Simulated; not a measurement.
## RhO2, settings compared

The input file (plane waves):

```yaml
crystal:
  lattice:
    - [4.67792076, 0.0, 0.0]
    - [0.0, 4.67792076, 0.0]
    - [0.0, 0.0, 3.07503905]
  atoms:
    - { symbol: Rh, position: [0.0, 0.0, 0.0], spin: 0.3 }
    - { symbol: Rh, position: [0.5, 0.5, 0.5], spin: 0.3 }
    - { symbol: O, position: [0.304, 0.304, 0.0] }
    - { symbol: O, position: [0.696, 0.696, 0.0] }
    - { symbol: O, position: [0.804, 0.196, 0.5] }
    - { symbol: O, position: [0.196, 0.804, 0.5] }
kpoints:
  mp_grid: { grid: [4, 4, 6], shift: [0, 0, 0] }
magnetization:
  spin_polarized: true
scf:
  occupations: { method: fermi_dirac }
hamiltonian:
  pseudopotentials: { kind: paw }
  xc: r2scan
basis:
  ecutwfc: 500
output:
  forces: true
  stress: true
  eigenvalues: true
```

Run with:

```bash
dft run input.yaml --threads 1 --pin off --max-ram 2560MiB --backend cpu --events-out ev --progress --plain --runs-dir out
```

Origin of the cell: a known structure type with other elements, at an estimated volume, so it need not be a known compound.

The smearing width isn't typed, so it takes its default of 0.1 eV.

Output of this run (shortened):

```
Pseudopotentials: kind: paw
Pseudopotential: Rh, paw, valence charge 17, recommended cutoff 500 eV (meta_gga), Rh.paw
Pseudopotential: O, paw, valence charge 6, recommended cutoff 500 eV (meta_gga), O.paw
Functional definition: r2SCAN
  exchange = r2scan_x(k0 = k0, k1 = k1, a1 = a1)
  correlation = r2scan_c
Crystal: 6 atoms, lattice volume = 67.291 Å³
Basis set: ecut = 500 eV, 1683 PW (Γ), exchange–correlation on 144×144×96 points (64 copies of the dense FFT grid, shifted against one another)
Bands: 36, of which v1, the nominal top of the filled ones, is band 29 counted from 1 (28 counted from 0)
Symmetry: 16 space group operations
Space group: P42/mnm (ITA 136), of the structure as read, at distance tolerance 4.1e-5 Å
[… 9 lines left out …]
Initial density: superposition of atomic densities (chi_scale 0.1, normalization cell, long waves kept (reshape's long-wave potential 0.00 eV rms))
Starting moments: Σ|m| = 0.6 μB on 2 of 6 sites
Functional: x = r2scan, c = r2scan; τ floored in thin density (d = 2e-4 eV/Å³)
SCF iter   1: F=—  HF=-15098.410883 eV  Δρ=5.79e-2  dr2=2.21e0  dr2_τ=1.14e-1  dr2_m=2.75e-2  M=0.512 μB ∫|m|=0.553 μB
SCF iter   2: F=—  HF=-15099.264701 eV  Δρ=4.28e-2  dr2=1.18e0  dr2_τ=2.54e-2  dr2_m=7.08e-3  M=0.622 μB ∫|m|=0.652 μB  defer=9  κ⁻¹=1.0e0(r=1)
SCF iter   3: F=—  HF=-15099.820348 eV  Δρ=2.05e-2  dr2=2.46e-1  dr2_τ=8.72e-3  dr2_m=7.58e-3  M=0.771 μB ∫|m|=0.809 μB  defer=9  κ⁻¹=2.1e-1(r=2)
SCF iter   4: F=—  HF=-15099.926342 eV  Δρ=7.17e-3  dr2=2.78e-2  dr2_τ=1.53e-3  dr2_m=5.38e-3  M=0.955 μB ∫|m|=1.001 μB  defer=12
SCF iter   5: F=—  HF=-15099.935241 eV  Δρ=4.87e-3  dr2=1.52e-2  dr2_τ=8.35e-4  dr2_m=1.67e-3  M=1.035 μB ∫|m|=1.080 μB  defer=12  κ⁻¹=1.0e0(r=1)
[… 7 lines left out …]
SCF iter  13: F=—  HF=-15099.954809 eV  Δρ=7.75e-5  dr2=1.07e-6  dr2_τ=2.03e-7  dr2_m=3.35e-6  M=1.464 μB ∫|m|=1.542 μB  defer=12  κ⁻¹=3.2e-5(r=7)
SCF iter  14: F=—  HF=-15099.954816 eV  Δρ=3.97e-5  dr2=5.90e-7  dr2_τ=4.97e-8  dr2_m=6.62e-7  M=1.469 μB ∫|m|=1.548 μB  defer=12  κ⁻¹=1.4e-5(r=8)
SCF iter  15: F=—  HF=-15099.954815 eV  Δρ=1.47e-5  dr2=1.29e-7  dr2_τ=7.07e-9  dr2_m=6.36e-8  M=1.471 μB ∫|m|=1.549 μB  defer=12  κ⁻¹=4.5e-6(r=8)
SCF iter  16: F=—  HF=-15099.954814 eV  Δρ=7.52e-6  dr2=5.39e-8  dr2_τ=1.27e-9  dr2_m=2.74e-9  M=1.471 μB ∫|m|=1.549 μB  defer=12  κ⁻¹=2.0e-5(r=8)
SCF iter  17: F=-15099.954815 eV  HF=-15099.954815 eV  Δρ=2.98e-6  dr2=1.58e-8  dr2_τ=2.64e-10  dr2_m=4.07e-10  M=1.470 μB ∫|m|=1.549 μB
SCF 1 converged in 17 iterations: F = -15099.954815 eV  dr2 = 1.58e-8
this state was not tested for a lower state beside it, because the mixer in use, unlike msr1, does not test its closes by its own steps (another_mixer; see scf.mixing.algorithm and scf.lower_state_search)
SCF converged after 17 iterations
Magnetization: 1.4700 μB (29.7350 up, 28.2650 down)
Absolute magnetization: 1.5282 μB (∫|ρ↑−ρ↓|, with the PAW one-centre terms)
Spin contamination: 0.0045 ħ² per cell (⟨S²⟩ above its minimum at these occupations)
Per-site moments (μB) at R_I (Å): [(0.334525, 0.829594), (0.334525, 0.829594), (0.162478, 0.829594), (0.162478, 0.829594), (0.162478, 0.829594), (0.162478, 0.829594)]
Free energy (F): -15099.954815 eV
Harris-Foulkes:  -15099.954815 eV  (|F-HF|=5.09e-9)
Internal energy: -15099.867463 eV  (E = F + TS)
E sigma→0 (E₀):  -15099.911139 eV
Entropy (-TS):   -0.087352 eV (-14.559 meV/atom)
Fermi energy:    10.702481 eV
--- Per-component energies (eV) ---
  E_band       = -575.827213
  E_kinetic    = 1828.712825
  E_local      = -5728.971134  (includes V_loc(G=0)·N_el)
  E_nonlocal   = 896.293742
  E_hartree    = 2042.978080
  E_xc         = -718.800841
  E_vxc        = -1036.961506  (∫ρ·V_xc dr)
  E_paw        = -7843.079856  (= ΣΔE_a)
  E_vpaw       = -688.653204  (= ΣTr[D̂ρ^β])
  E_aug_tail   = 0.005471  (compensation charges beyond the density's cutoff)
  E_vtau       = 67.788521  (kinetic-family band-sum trace: ∫τ·v_τ [+ j·A + Jᵃ·Aᵃ] dr)
  E_ewald      = -5576.138068
  E_core_change = -0.867683  (= ΣΔE_core)
[… 5 lines left out …]
  atom   2  Rh     0.000000    -0.000000    -0.000000
  atom   3  O      0.125804     0.125804    -0.000000
  atom   4  O     -0.125804    -0.125804     0.000000
  atom   5  O      0.125804    -0.125804    -0.000000
  atom   6  O     -0.125804     0.125804     0.000000
  max |Σ_I F_I| component: 5.55e-17 eV/Å
--- Stress (GPa, compression-positive) ---
      -17.497943      -0.000000       0.000000
       -0.000000     -17.497943       0.000000
        0.000000       0.000000     -10.978469
  P = ⅓ Tr σ = -15.3248 GPa (-153.248 kbar)
```

The same input was run again with these changes:

1. `scf.algorithm` default → density_mixing; `kpoints.mp_grid.grid` [4, 4, 6] → [3, 3, 4]
2. `scf.occupations.method` fermi_dirac → tetrahedron; `hamiltonian.dispersion` default → d4
3. `kpoints.KSPACING` default → 0.3; `scf.max_iter` default → 75

```tsv
run	end	SCF iterations	P (GPa)	max force component (eV/Å)	moment (μB)	ΔE(σ→0) (meV/atom)
base	converged	17	-15.32	0.126	1.47	0
1	converged	18	-15.27	0.099	1.50	0.20
2	converged	24	-16.36	0.096	1.86	–
3	input refused	0	–	–	–	–
```

Energies are compared only where functional, datasets, charge and starting cell are the same.

Caveats of the base run: one start, so the magnetic state may not be the lowest; the k mesh is coarse if the cell is a metal.

Run 2: forces and stress under tetrahedra may miss the slope of the energy.

The base run ran for 17 s of wall time on 1 CPU thread(s) of a shared host, from the program's own first density.
